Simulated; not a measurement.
# RbCl (rocksalt): a single-point run

The task is a single-point run on RbCl (rocksalt). The structure is shown as the input types it.

Method: DFT PBE, scalar-relativistic, plane waves, PAW.

1 further run of the same task is left out (it didn't finish). Runs told in other sessions of the task aren't counted.

## (1) The starting structure

Symmetry: Fm-3m, No. 225, cubic system. The conventional cell has a = 6.698 Å, b = 6.698 Å, c = 6.698 Å, α = 90.00°, β = 90.00°, γ = 90.00°. Around Rb (site symmetry m-3m) lie 6 Cl at 3.35 Å. Cl (site symmetry m-3m) is surrounded by 6 Rb at 3.35 Å.

As a file:

```cif
data_structure
_symmetry_space_group_name_H-M 'Fm-3m'
_symmetry_Int_Tables_number 225
_cell_length_a 6.6981
_cell_length_b 6.6981
_cell_length_c 6.6981
_cell_angle_alpha 90.000
_cell_angle_beta 90.000
_cell_angle_gamma 90.000
_cell_volume 300.51
loop_
_atom_site_label
_atom_site_type_symbol
_atom_site_symmetry_multiplicity
_atom_site_Wyckoff_symbol
_atom_site_fract_x
_atom_site_fract_y
_atom_site_fract_z
_atom_site_occupancy
Rb1 Rb 4 b 0.50000 0.00000 0.00000 1
Cl1 Cl 4 a 0.00000 0.00000 0.00000 1
```

## (2) Running it

Contents of input.yaml:

```yaml
crystal:
  lattice:
    - [0.0, 3.3490431603, 3.3490431603]
    - [3.3490431603, 0.0, 3.3490431603]
    - [3.3490431603, 3.3490431603, 0.0]
  atoms:
    - { symbol: Rb, position: [0.5, 0.5, 0.5] }
    - { symbol: Cl, position: [0.0, 0.0, 0.0] }
basis:
  ecutwfc: 420
  ecutrho_ratio: 4
kpoints:
  mp_grid: { grid: [10, 10, 10] }
hamiltonian:
  xc: pbe
scf:
  occupations: { method: fermi_dirac, width: 2.0 }
  max_iter: 75
output:
  forces: true
  stress: true
```

The run is started by

```
$ dft run input.yaml --threads 2 --pin off --max-ram 2662MiB --backend cpu --events-out ev --progress --plain --runs-dir out
```

Q: Will this input give a usable result? If not, why, and what should change?

This run ends as converged. That alone doesn't make the input a sound one.

The suspect setting: scf.occupations.method is fermi_dirac; scf.occupations.width is 2.0. The width is far wider than usual, so occupations near the Fermi level are blurred and the entropy term grows. A Fermi-Dirac width of 2 eV is an electron temperature of 23200 K.

To check: set scf.occupations.method to gaussian and scf.occupations.width to 0.05.

Time and hardware: of two timed runs behind this (inputs of 2 atoms), the shorter needed 1.5 s of wall time and the longer 3.1 s, on 2 threads of Arm Neoverse V1. For example: PBE single point, 1.5 s. The hosts were shared, so the times are rough. The program was a development build.
